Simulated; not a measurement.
Theory: DFT PBE, scalar-relativistic, plane waves, PAW. All cells share a 420 eV cutoff and Γ-centred k meshes spaced at most about 0.3 Å⁻¹ (about 0.25 or finer for metals, 2π included). No spin polarisation.

Temperature and zero-point effects are left out.

Two forms of Li4ZrN2 were relaxed alike.

A.

```xyz
7
Lattice="1.6178 0.9340 12.0908 -1.6178 0.9340 12.0908 0.0000 -1.8681 12.0908" Properties=species:S:1:pos:R:3 pbc="T T T"
Li    0.0000    0.0000   14.2319
Li    0.0000    0.0000   22.0404
Li    0.0000    0.0000    4.9161
Li    0.0000    0.0000   31.3562
Zr    0.0000    0.0000    0.0000
N     0.0000    0.0000   25.4014
N     0.0000    0.0000   10.8709
```

B.

```xyz
7
Lattice="3.2669 0.0000 0.0000 -1.6335 2.8292 0.0000 0.0000 0.0000 9.4661" Properties=species:S:1:pos:R:3 pbc="T T T"
Li    0.0000    1.8862    3.5032
Li    1.6335    0.9431    1.9953
Li    0.0000    1.8862    5.9630
Li    1.6335    0.9431    7.4709
Zr    0.0000    0.0000    0.0000
N     0.0000    1.8862    1.3479
N     0.0000    1.8862    8.1183
```

Question: Which form is favoured at zero pressure, and by what margin per atom?

Answer: A is lower, by 94 meV/atom. A has space group R-3m (No. 166), 15.7 Å³/atom and no gap on its mesh; B has space group P-6m2 (No. 187), 12.5 Å³/atom and no gap. Counting Li or Zr atoms around N (for each partner element, those within 1.25 times its shortest distance or 1.15 times the sum of covalent radii, where it is the nearest in units of that sum or under 1.3; a plus sign parts groups by distance over the sum of covalent radii), A has N 3+3 and B has N 7. The lower one is the more open, so pressure narrows the difference. In A, around Li on its first site lie 3 N at 2.08 Å, 3 Zr at 2.84 Å, 9 Li at 3.24–3.35 Å and 1 N at 3.36 Å; Zr has 6 N at 2.23 Å, 6 Li at 2.84 Å and 6 Zr at 3.24 Å; around N lie 3 Li at 2.08 Å and 3 Zr at 2.23 Å; 1 more site not described. In B, Li on its first site has 1 N at 2.16 Å and 4 Li at 2.41–2.46 Å; Zr has 6 N at 2.32 Å, 6 Li at 2.75 Å and 6 Zr at 3.27 Å; around N lie 3 Li at 1.99 Å, 1 Li at 2.16 Å and 3 Zr at 2.32 Å; 1 more site not described. Both come from invented guesses. The lowest form computed isn't among them: it has space group P-3m1 (No. 164), 12.2 Å³/atom and lies 10 meV/atom below the best shown.

Cells relaxed within their symmetry can be saddle points. Some types were kept out of the candidates beforehand, so the set may lack a known form.
